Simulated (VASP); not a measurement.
Set up this calculation in VASP 6.6.1, as the native input.

- Task: single point
- Functional: PBE
- Dispersion: D3(BJ)
- Potentials or basis: VASP PAW PBE potentials, release 64 (Ga_d, As)
- Cutoff: 520 eV
- k mesh: 9 × 9 × 1
- Occupations: gaussian, width 0.02 eV
- Spin: no spin polarisation
- Dipole correction: yes
- Further INCAR settings: ALGO = Fast; EDIFF = 1e-07; NBANDS = 16

The structure of GaAs lies in POSCAR:

```
GaAs
1.0
    4.0237047014      0.0000000000      0.0000000000
   -2.0118523507      3.4846304888      0.0000000000
    0.0000000000      0.0000000000     28.0000000000
Ga As
1 1
Direct
    0.3333333333      0.6666666667      0.5104910083
    0.6666666667      0.3333333333      0.4895089917
```

The cell was built by a generator and needn't be a form met in nature.

The input as run:

INCAR

```
  PREC = Accurate
  ENCUT = 520
  EDIFF = 1E-7
  ISMEAR = 0
  SIGMA = 0.02
  LREAL = False
  LASPH = True
  NELM = 60
  ALGO = Fast
  ISIF = 2
  LWAVE = False
  LCHARG = False
  LDIPOL = True
  IDIPOL = 3
  DIPOL = 0.5 0.5 0.500
  GGA = PE
  IVDW = 12
  NBANDS = 16
```

KPOINTS

```
Automatic mesh
0
Gamma
  9 9 1
```

Potentials or basis: VASP PAW PBE potentials, release 64 (Ga_d, As).

Launch:

```sh
$ cat potpaw_PBE.64/Ga_d/POTCAR potpaw_PBE.64/As/POTCAR > POTCAR
$ mpirun -np 1 vasp_std > vasp.out
```

It gave:

- Largest force: 0.015 eV/Å
- Band gap on the k mesh: 1.22 eV, indirect (least direct gap 1.31 eV)
- Dispersion energy per atom: -0.133 eV

Wall time 99 s on 1 thread of Intel(R) Xeon(R) 6975P-C (Granite Rapids), on a shared host, peak memory 0.46 GiB.
